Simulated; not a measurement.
**Magnetic orders of a GdTi2F2 cell**

Method: DFT PBE, scalar-relativistic, plane waves, PAW. Cutoff 420 eV, Γ-centred meshes of about 0.25 Å⁻¹ or finer for metals and 0.3 Å⁻¹ for insulators (2π included), Gaussian smearing. Collinear spin where magnetic atoms keep a moment.

The cell below was relaxed from parallel moments. Cell and atoms were then relaxed again from each of the other starts listed; signs follow the order of the atoms, and wave vectors are in units of this cell's reciprocal vectors.

```
CELL_PARAMETERS angstrom
3.06970 0.00000 0.00000
-1.53485 2.65844 0.00000
0.00000 0.00000 22.55926
ATOMIC_POSITIONS crystal
Gd 0.00000 0.00000 0.50000
Gd 0.00000 0.00000 0.00000
Ti 0.66667 0.33333 0.61772
Ti 0.33333 0.66667 0.38228
Ti 0.33333 0.66667 0.11772
Ti 0.66667 0.33333 0.88228
F 0.33333 0.66667 0.67138
F 0.66667 0.33333 0.32863
F 0.66667 0.33333 0.17137
F 0.33333 0.66667 0.82862
```

A. opposed moments in the cell: ↑ ↓ ↑ ↑ ↓ ↓ · · · ·
B. parallel moments
C. opposed moments in the cell: ↑ ↓ ↓ ↓ ↑ ↑ · · · ·

Question: Rank the orders by energy.

Answer: A and C end in one state (opposed moments up to 7.1 μB), which is level with B within the noise.

| start | ends with | ΔE (meV/atom) | largest site moment (μB) | net moment (μB/atom) | V (Å³/atom) | gap on mesh (eV) | group |
| --- | --- | --- | --- | --- | --- | --- | --- |
| C | opposed | 0 | 7.06 | 0.00 | 18.41 | 0.00 | P6_3/mmc |
| A | opposed | 0 | 7.06 | 0.00 | 18.41 | 0.00 | P6_3/mmc |
| B | ferromagnetic | 0 | 7.06 | 1.34 | 18.41 | 0.00 | P6_3/mmc |

Only these collinear orders were computed (2 further starts didn't finish or ended in doubt).

The k mesh leaves some 4 meV/atom of noise in the energy of each metallic cell. The 4f shell of Gd is treated without a Hubbard U, which places its levels poorly.

Timing: 3 of the runs behind this (PBE cell relaxation; inputs of 10 atoms) took 8.7 to 32 min of wall time each, on one thread of Arm Neoverse N1. Launch command: `dft run input.yaml --threads 1 --pin off --max-ram 2560MiB --backend cpu --events-out ev --progress --plain --runs-dir out`. The hosts were shared, and the program was a development build.
